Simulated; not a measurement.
## Run, ZrTlFe₂As

Input file of the program:

```yaml
crystal:
  lattice:
    - [-0.033405, 3.851961, 0.0111]
    - [3.837151, -0.033405, 0.035459]
    - [1.846842, 1.892052, -6.008893]
  atoms:
    - { symbol: Zr, position: [0.008131, 0.989576, 0.010134] }
    - { symbol: Fe, position: [0.237609, 0.744311, 0.492009], spin: 4, spin_axis: [0.2237, 0.63656, -0.73807] }
    - { symbol: Fe, position: [0.738984, 0.237077, 0.497254], spin: 4, spin_axis: [-0.29051, 0.21537, 0.93232] }
    - { symbol: As, position: [0.36522, 0.380951, 0.28309] }
    - { symbol: Tl, position: [0.652445, 0.630656, 0.735676] }
kpoints:
  mp_grid: { grid: [5, 5, 3], shift: [0.5, 0.5, 0.5] }
magnetization:
  noncollinear: true
  spin_orbit: false
scf:
  occupations: { method: fermi_dirac }
  lower_state_search: "off"
  max_iter: 200
hamiltonian:
  pseudopotentials: { kind: paw }
  xc: pbe
basis:
  ecutwfc: 420
  fft_grid_basis: typed
output:
  forces: true
  stress: true
  eigenvalues: true
  bader: true
  populations: true
  elf: true
  write_potential: true
  volumetric_format: npy
  dos:
    e_range: [-12, 8]
    de: 0.05
    projected: { site_lists: { As: [As], Fe: [Fe], Tl: [Tl], Zr: [Zr] } }
    method: { smearing: { sigma: 0.1, scheme: gaussian } }
checkpoint:
  read: saved_state
```

The run starts from an earlier solution of this cell. Magnetic state (reached from a saved solution, and it need not be the lowest): Fe2 along (-0.10, 0.95, 0.31), Fe3 along (-0.10, 0.95, 0.31).

Output (shortened):

```
SCF iter   1: F=—  Δρ=1.04e-2  dr2=5.54e-3  dr2_m=3.45e-2  |M|=3.67e0 ∫|m|=4.19e0 μB mc-row=0.0e0
SCF iter   2: F=—  Δρ=6.99e-3  dr2=1.20e-3  dr2_m=1.22e-2  |M|=3.66e0 ∫|m|=4.18e0 μB mc-row=0.0e0
SCF iter   3: F=—  Δρ=4.91e-3  dr2=8.80e-4  dr2_m=6.03e-3  |M|=3.66e0 ∫|m|=4.18e0 μB mc-row=0.0e0
SCF iter   4: F=—  Δρ=3.46e-3  dr2=7.60e-4  dr2_m=3.06e-3  |M|=3.65e0 ∫|m|=4.17e0 μB mc-row=0.0e0
SCF iter   5: F=—  Δρ=2.43e-3  dr2=3.63e-4  dr2_m=1.51e-3  |M|=3.65e0 ∫|m|=4.18e0 μB mc-row=0.0e0
SCF iter   6: F=—  Δρ=1.71e-3  dr2=3.10e-4  dr2_m=7.32e-4  |M|=3.65e0 ∫|m|=4.18e0 μB mc-row=0.0e0
SCF iter   7: F=—  Δρ=1.20e-3  dr2=9.90e-5  dr2_m=3.64e-4  |M|=3.65e0 ∫|m|=4.18e0 μB mc-row=0.0e0
SCF iter   8: F=—  Δρ=8.50e-4  dr2=4.05e-5  dr2_m=1.88e-4  |M|=3.65e0 ∫|m|=4.17e0 μB mc-row=0.0e0
SCF iter   9: F=—  Δρ=4.58e-4  dr2=2.74e-4  dr2_m=4.62e-5  |M|=3.65e0 ∫|m|=4.18e0 μB mc-row=0.0e0
SCF iter  10: F=—  Δρ=7.67e-4  dr2=5.88e-4  dr2_m=2.90e-5  |M|=3.65e0 ∫|m|=4.17e0 μB mc-row=0.0e0
SCF iter  11: F=—  Δρ=8.39e-5  dr2=1.55e-6  dr2_m=1.80e-6  |M|=3.65e0 ∫|m|=4.17e0 μB mc-row=0.0e0
SCF iter  12: F=—  Δρ=7.11e-5  dr2=9.21e-7  dr2_m=1.28e-6  |M|=3.65e0 ∫|m|=4.17e0 μB mc-row=0.0e0
SCF iter  13: F=—  Δρ=5.05e-5  dr2=1.83e-7  dr2_m=6.75e-7  |M|=3.64e0 ∫|m|=4.17e0 μB mc-row=0.0e0
SCF iter  14: F=—  Δρ=5.66e-5  dr2=4.90e-6  dr2_m=5.41e-7  |M|=3.64e0 ∫|m|=4.17e0 μB mc-row=0.0e0  recentre
SCF iter  15: F=—  Δρ=3.43e-5  dr2=3.64e-7  dr2_m=2.76e-7  |M|=3.64e0 ∫|m|=4.17e0 μB mc-row=0.0e0
SCF iter  16: F=—  Δρ=1.34e-5  dr2=1.87e-7  dr2_m=2.68e-8  |M|=3.64e0 ∫|m|=4.16e0 μB mc-row=0.0e0
SCF iter  17: F=—  Δρ=1.05e-5  dr2=1.23e-7  dr2_m=1.33e-8  |M|=3.64e0 ∫|m|=4.16e0 μB mc-row=0.0e0
SCF iter  18: F=-29443.1993 eV  Δρ=4.98e-6  dr2=2.85e-8  dr2_m=3.60e-9  |M|=3.64e0 ∫|m|=4.16e0 μB mc-row=0.0e0
Magnetization: |M| = 3.6383 μB,  M = (-0.3728, +3.4425, +1.1170) μB
Absolute magnetization: 4.1684 μB (∫|m|, with the PAW one-centre terms)
  site 0: m = (-0.0089, +0.0818, +0.0266) μB, |m| = 0.0865 μB  (R = 1.28 Å)
  site 1: m = (-0.1731, +1.5982, +0.5186) μB, |m| = 1.6891 μB  (R = 0.90 Å)
  site 2: m = (-0.1856, +1.7133, +0.5559) μB, |m| = 1.8108 μB  (R = 0.93 Å)
  site 3: m = (+0.0033, -0.0304, -0.0099) μB, |m| = 0.0321 μB  (R = 0.90 Å)
  site 4: m = (-0.0005, +0.0051, +0.0016) μB, |m| = 0.0054 μB  (R = 0.96 Å)
Free energy (F): -29443.1993 eV
Harris-Foulkes:  -29443.1993 eV  (|F-HF|=2.71e-8)
Internal energy: -29442.9949 eV  (E = F + TS)
E sigma→0 (E₀):  -29443.0971 eV
Entropy (-TS):   -0.2044 eV (-40.877 meV/atom)
Fermi energy:    14.7620 eV
--- Per-component energies (eV) ---
  E_band       = -762.5614
  E_kinetic    = 1480.1468
  E_local      = -9558.0830  (includes V_loc(G=0)·N_el)
  E_nonlocal   = 170.0786
  E_hartree    = 4297.0097
  E_xc         = -707.4267
  E_vxc        = -716.7337  (∫ρ·V_xc dr)
  E_paw        = -17694.1134  (= ΣΔE_a)
  E_vpaw       = -731.9989  (= ΣTr[D̂ρ^β])
  E_aug_tail   = 0.0019  (compensation charges beyond the density's cutoff)
  E_ewald      = -7430.6087
  E_smearing   = -0.2044  (= −TS)
--- Forces (eV/Å), atoms counted from 1 ---
  atom   1  Zr     0.1325     0.1057    -1.0840
  atom   2  Fe     1.4361     1.6485     1.7400
  atom   3  Fe     0.1984     0.4406     2.1222
  atom   4  As    -1.4668    -0.6132     2.6053
  atom   5  Tl    -0.3002    -1.5815    -5.3836
--- Stress (GPa, compression-positive) ---
        8.8827      -0.4784      -2.9847
       -0.4784       6.4521       2.5372
       -2.9847       2.5372       3.7062
  P = ⅓ Tr σ = 6.3470 GPa (63.470 kbar)
```

Origin: a cell with a point defect, so it need not be a known compound. Caveats: the k mesh is coarse if the cell is a metal; atoms or cell far from equilibrium.

Time and hardware: the run behind this (5 atoms in its input) needed 87 s (wall time) on 2 threads (processor not recorded). The program was a development build.
